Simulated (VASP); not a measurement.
# Si2Ni in VASP: work function with PBE

Aim: the work function of Si2Ni with PBE.

Program: VASP 6.6.1. These are calculated values, not measurements. Logs are shortened: lines on timing, memory, paths and dates and some standing lists are left out, and cuts for length are marked.

## 1. Starting point

The cell holds a slab with vacuum, 6 atoms: a = 3.867 Å, b = 3.867 Å, c = 29.975 Å, α = 90.00°, β = 90.00°, γ = 120.00°.

The cell was built by a generator and needn't be a form met in nature.

## 2. Work function, PBE

File INCAR:

```
SYSTEM = Si2Ni
  PREC = Accurate
  ENCUT = 520
  EDIFF = 1E-6
  ISMEAR = 1
  SIGMA = 0.1
  LREAL = .False.
  LASPH = .True.
  NELM = 120
  ALGO = Normal
  ISIF = 2
  LWAVE = .False.
  LCHARG = .True.
  LDIPOL = .True.
  IDIPOL = 3
  DIPOL = 0.5 0.5 0.500
  GGA = PE
  LVHAR = .True.
  LVACPOTAV = .True.
  KPAR = 2
```

File KPOINTS:

```
regular mesh
0
Gamma
  10 10 1
  0 0 0
```

File POSCAR:

```
Si2Ni                                   
1.0
    3.8668983000      0.0000000000      0.0000000000
   -1.9334491000      3.3488322000      0.0000000000
    0.0000000000      0.0000000000     29.9752887400
  Si              Ni            
     4     2
Direct
     0.0000000000000000    0.0000000000000000    0.4265279390872672
     0.3333340000000007    0.6666659999999993    0.4722364153544547
     0.6666669999999968    0.3333330000000032    0.5277669546455472
     0.0000000000000000    0.0000000000000000    0.5734720609127328
     0.6666669999999968    0.3333330000000032    0.4492544214334477
     0.3333340000000007    0.6666659999999993    0.5507422085665507
```

Potentials or basis: VASP PAW PBE potentials, release 64 (Si, Ni).

On the command line:

```console
$ cat potpaw_PBE.64/Si/POTCAR potpaw_PBE.64/Ni/POTCAR > POTCAR
$ mpirun -np 2 vasp_std > vasp.out
```

OUTCAR:

```text
SYSTEM = Si2Ni
   PREC = Accurate
   ENCUT = 520
   EDIFF = 1E-6
   ISMEAR = 1
   LREAL = .False.
   LASPH = .True.
   NELM = 120
   ISIF = 2
   GGA = PE

 ion  position               nearest neighbor table
   1  0.000  0.000  0.427-   5 2.33   5 2.33   5 2.33   2 2.62   2 2.62   2 2.62
   2  0.333  0.667  0.472-   5 2.34   5 2.34   5 2.34   6 2.35   1 2.62   1 2.62   1 2.62   3 2.78
                             3 2.78   3 2.78
   3  0.667  0.333  0.528-   6 2.34   6 2.34   6 2.34   5 2.35   4 2.62   4 2.62   4 2.62   2 2.78
                             2 2.78   2 2.78
   4  0.000  0.000  0.573-   6 2.33   6 2.33   6 2.33   3 2.62   3 2.62   3 2.62
   5  0.667  0.333  0.449-   1 2.33   1 2.33   1 2.33   2 2.34   2 2.34   2 2.34   3 2.35
   6  0.333  0.667  0.551-   4 2.33   4 2.33   4 2.33   3 2.34   3 2.34   3 2.34   2 2.35

  LATTYP: Found a hexagonal cell.
 ALAT       =     3.8668983000
 C/A-ratio  =     7.7517654757

  Lattice vectors:

 A1 = (   3.8668983000,   0.0000000000,   0.0000000000)
 A2 = (  -1.9334491000,   3.3488322000,   0.0000000000)
 A3 = (   0.0000000000,   0.0000000000,  29.9752887400)

Analysis of symmetry for initial positions (statically):
=====================================================================
 Subroutine PRICEL returns:
 Original cell was already a primitive cell.

 Routine SETGRP: Setting up the symmetry group for a
 hexagonal supercell.

 Subroutine GETGRP returns: Found 12 space group operations
 (whereof 12 operations were pure point group operations)
 out of a pool of 24 trial point group operations.

The static configuration has the point symmetry D_3d.

Analysis of symmetry for dynamics (positions and initial velocities):
=====================================================================
 Subroutine PRICEL returns:
 Original cell was already a primitive cell.

 Routine SETGRP: Setting up the symmetry group for a
 hexagonal supercell.

 Subroutine GETGRP returns: Found 12 space group operations
 (whereof 12 operations were pure point group operations)
 out of a pool of 24 trial point group operations.

The dynamic configuration has the point symmetry D_3d.

 Subroutine INISYM returns: Found 12 space group operations
 (whereof 12 operations are pure point group operations),
 and found     1 'primitive' translations

----------------------------------------------------------------------------------------

                                     Primitive cell

  volume of cell :     388.1678

  direct lattice vectors                    reciprocal lattice vectors
     3.866898300  0.000000000  0.000000000     0.258605198  0.149305775  0.000000000
    -1.933449100  3.348832200  0.000000000     0.000000000  0.298611558  0.000000000
     0.000000000  0.000000000 29.975288740     0.000000000  0.000000000  0.033360813

  length of vectors
     3.866898300  3.866898308 29.975288740     0.298611558  0.298611558  0.033360813

  position of ions in fractional coordinates (direct lattice)
     0.000000000  0.000000000  0.426527939
     0.333334000  0.666666000  0.472236415
     0.666667000  0.333333000  0.527766955
     0.000000000  0.000000000  0.573472061
     0.666667000  0.333333000  0.449254421
     0.333334000  0.666666000  0.550742209

  ion indices of the primitive-cell ions
   primitive index   ion index
                 1           1
                 2           2
                 3           3
                 4           4
                 5           5
                 6           6

----------------------------------------------------------------------------------------

 KPOINTS: regular mesh

Automatic generation of k-mesh.
 Grid dimensions read from file:
 generate k-points for:   10   10    1

 Generating k-lattice:

  Cartesian coordinates                     Fractional coordinates (reciprocal lattice)
     0.025860520  0.014930578  0.000000000     0.100000000  0.000000000  0.000000000
     0.000000000  0.029861156  0.000000000     0.000000000  0.100000000  0.000000000
     0.000000000  0.000000000  0.033360813     0.000000000  0.000000000  1.000000000

  Length of vectors
     0.029861156  0.029861156  0.033360813

  Shift w.r.t. Gamma in fractional coordinates (k-lattice)
     0.000000000  0.000000000  0.000000000

 Subroutine IBZKPT returns following result:
 ===========================================

 Found     14 irreducible k-points:

 Following reciprocal coordinates:
            Coordinates               Weight
  0.000000  0.000000  0.000000      1.000000
  0.100000  0.000000  0.000000      6.000000
  0.200000  0.000000  0.000000      6.000000
  0.300000 -0.000000  0.000000      6.000000
  0.400000  0.000000  0.000000      6.000000
  0.500000 -0.000000  0.000000      3.000000
  0.100000  0.100000  0.000000      6.000000
  0.200000  0.100000  0.000000     12.000000
  0.300000  0.100000  0.000000     12.000000
  0.400000  0.100000  0.000000     12.000000
  0.200000  0.200000  0.000000      6.000000
  0.300000  0.200000  0.000000     12.000000
  0.400000  0.200000  0.000000      6.000000
  0.300000  0.300000  0.000000      6.000000
   k-points           NKPTS =     14   k-points in BZ     NKDIM =     14   number of bands    NBANDS=     22
   number of dos      NEDOS =    301   number of ions     NIONS =      6
   total plane-waves  NPLWV = 201600
   dimension x,y,z NGX =    30 NGY =   30 NGZ =  224
   dimension x,y,z NGXF=    60 NGYF=   60 NGZF=  448
   ions per type =               4   2
   NGX,Y,Z   is equivalent  to a cutoff of  12.90, 12.90, 12.42 a.u.
   NGXF,Y,Z  is equivalent  to a cutoff of  25.80, 25.80, 24.85 a.u.
 SYSTEM =  Si2Ni
   PREC   = accura    normal or accurate (medium, high low for compatibility)
   ISTART =      0    job   : 0-new  1-cont  2-samecut
   ICHARG =      2    charge: 1-file 2-atom 10-const
   ISPIN  =      1    spin polarized calculation?
   LNONCOLLINEAR =      F non collinear calculations
   LSORBIT =      F    spin-orbit coupling
   LASPH  =      T    aspherical Exc in radial PAW
   ENCUT  =  520.0 eV  38.22 Ry    6.18 a.u.   7.19  7.19 55.73*2*pi/ulx,y,z
   NELM   =    120;   NELMIN=  2; NELMDL= -5     # of ELM steps
   EDIFF  = 0.1E-05   stopping-criterion for ELM
   LREAL  =      F    real-space projection
   EDIFFG = 0.1E-04   stopping-criterion for IOM
   NSW    =      0    number of steps for IOM
   IBRION =     -1    ionic relax: 0-MD 1-quasi-New 2-CG
   NFREE  =      0    steps in history (QN), initial steepest desc. (CG)
   ISIF   =      2    stress and relaxation
   ISYM   =      2    0-nonsym 1-usesym 2-fastsym
   POTIM  = 0.5000    time-step for ionic-motion
   TEBEG  =    0.0;   TEEND  =   0.0 temperature during run
   PSTRESS=    0.0 pullay stress
   NELECT =      36.0000    total number of electrons
   NUPDOWN=      -1.0000    fix difference up-down
   EMIN   =  10.00;   EMAX   =-10.00  energy-range for DOS
   EFERMI =   0.00;   METHOD = LEGACY
   ISMEAR =     1;   SIGMA  =   0.10  broadening in eV -4-tet -1-fermi 0-gaus
   EFERMI_NEDOS =   21; number of points for ismear=-14 and -15
   IALGO  =     38    algorithm
   IMIX   =      4    mixing-type and parameters
     AMIX     =   0.40;   BMIX     =  1.00
     AMIX_MAG =   1.60;   BMIX_MAG =  1.00
  volume/ion in A,a.u.               =      64.69       436.58
  Fermi-wavevector in a.u.,A,eV,Ry     =   0.741030  1.400344  7.471307  0.549126
  Thomas-Fermi vector in A             =   1.835574
   LORBIT       =      0    0 simple, 1 ext, 2 COOP (PROOUT), +10 PAW based schemes
   GGA     = PE    functional components
   LHFCALC =     F    Hartree Fock is set to
   AEXX    =    0.0000 exact exchange contribution
   IVDW    =     0    specifies the selected vdW correction
   LEPSILON=     F    determine dielectric tensor
   LRPA    =     F    only Hartree local field effects (RPA)
 non-spin polarized calculation
 Methfessel and Paxton  Order N= 1 SIGMA  =   0.10
  energy-cutoff  :      520.00
  volume of cell :      388.17
 maximum number of plane-waves:     10502
 NGX is ok and might be reduce to    30
   NGX = 15   NGY = 15   NGZ =111

 dipolmoment           0.000000      0.000000      0.000003 electrons x Angstroem

 number of electron      36.0000000 magnetization

 dipolmoment           0.000000      0.000000     -0.000035 electrons x Angstroem

 Free energy of the ion-electron system (eV)
  ---------------------------------------------------
  ext. energy  EPLUGINS =         0.00000000
  ---------------------------------------------------
  free energy    TOTEN  =       -33.05283376 eV

  energy without entropy =      -33.04803420  energy(sigma->0) =      -33.05123391

 E-fermi :  -1.5447     XC(G=0):  -2.9872

 val. band max:       -1.5611443540   @ k =   0.2000   0.0000   0.0000
 cond. band min:      -1.5119730421   @ k =   0.4000   0.1000   0.0000
 fundamental gap:      0.0491713118
 Fermi energy:        -1.5446522372

 k-point     1 :       0.0000    0.0000    0.0000
  band No.  band energies     occupation
      1     -14.4089      2.00000
      2     -12.6011      2.00000
      3      -8.8453      2.00000
      4      -6.2508      2.00000
      5      -6.2508      2.00000
      6      -6.0731      2.00000
[... 14 lines left out ...]
     21       0.2492     -0.00000
     22       0.7453      0.00000

 k-point     2 :       0.1000    0.0000    0.0000
  band No.  band energies     occupation
      1     -14.2808      2.00000
      2     -12.4747      2.00000
      3      -8.7921      2.00000
      4      -6.6451      2.00000
      5      -6.2362      2.00000
      6      -6.2084      2.00000
[... 14 lines left out ...]
     21       0.2852     -0.00000
     22       0.7372      0.00000
[... 273 lines left out ...]
     21       0.5772      0.00000
     22       1.6561      0.00000

 k-point    14 :       0.3000    0.3000    0.0000
  band No.  band energies     occupation
      1     -11.2087      2.00000
      2     -10.3825      2.00000
      3      -9.9535      2.00000
      4      -9.5609      2.00000
      5      -7.5781      2.00000
      6      -7.0509      2.00000
[... 14 lines left out ...]
     21       1.2514      0.00000
     22       1.8788      0.00000

------------------------ aborting loop because EDIFF is reached ----------------------------------------

  FORCE on cell =-STRESS in cart. coord.  units (eV):
  Direction    XX          YY          ZZ          XY          YZ          ZX
  --------------------------------------------------------------------------------------
  -------------------------------------------------------------------------------------
  Total       -1.9654973     -1.9654974     -0.0059539     -0.0000000      0.0000000      0.0000000
  in kB       -8.1126646     -8.1126648     -0.0245749     -0.0000001      0.0000000      0.0000000
  external PRESSURE =      -5.4166348 kB  Pullay stress =       0.0000000 kB

 VOLUME and BASIS-vectors are now :
 -----------------------------------------------------------------------------
  energy-cutoff  :      520.00
  volume of cell :      388.17
      direct lattice vectors                 reciprocal lattice vectors
     3.866898300  0.000000000  0.000000000     0.258605198  0.149305775  0.000000000
    -1.933449100  3.348832200  0.000000000     0.000000000  0.298611558  0.000000000
     0.000000000  0.000000000 29.975288740     0.000000000  0.000000000  0.033360813

 POSITION                                       TOTAL-FORCE (eV/Angst)
 -----------------------------------------------------------------------------------
      0.00000      0.00000     12.78530         0.000000      0.000000      0.015272
      0.00000      2.23255     14.15542         0.000000     -0.000000     -0.016639
      1.93345      1.11628     15.81997        -0.000000      0.000000      0.016639
      0.00000      0.00000     17.18999        -0.000000     -0.000000     -0.015272
      1.93345      1.11628     13.46653         0.000000      0.000000     -0.013425
      0.00000      2.23255     16.50866        -0.000000      0.000000      0.013425
 -----------------------------------------------------------------------------------
    total drift:                               -0.000427      0.000247      0.009655

  FREE ENERGIE OF THE ION-ELECTRON SYSTEM (eV)
  ---------------------------------------------------
  free  energy   TOTEN  =       -33.0528337556 eV

  energy  without entropy=      -33.0480342044  energy(sigma->0) =      -33.05123391

 vacuum level on the upper side and lower side of the slab         2.995         2.996
```

Wall time 1.8 min (2 MPI ranks of Intel Xeon 6975P-C (Granite Rapids), shared host); peak memory 0.51 GiB.

Results:

```yaml
Free_energy: -33.0528 eV
Largest_force: 0.017 eV/Å
Band_gap_on_the_k_mesh: none (metal or under the smearing width)
Work_function_of_the_upper_face: 4.54 eV
Work_function_of_the_lower_face: 4.54 eV
```

Forces in eV/Å, atoms in the order of the input:
```
Si   0.000  0.000  0.015
Si   0.000  0.000 -0.017
Si   0.000  0.000  0.017
Si   0.000  0.000 -0.015
Ni   0.000  0.000 -0.013
Ni   0.000  0.000  0.013
```

Spin polarisation is off, so any magnetic state and its effect on volume and gap are missing.
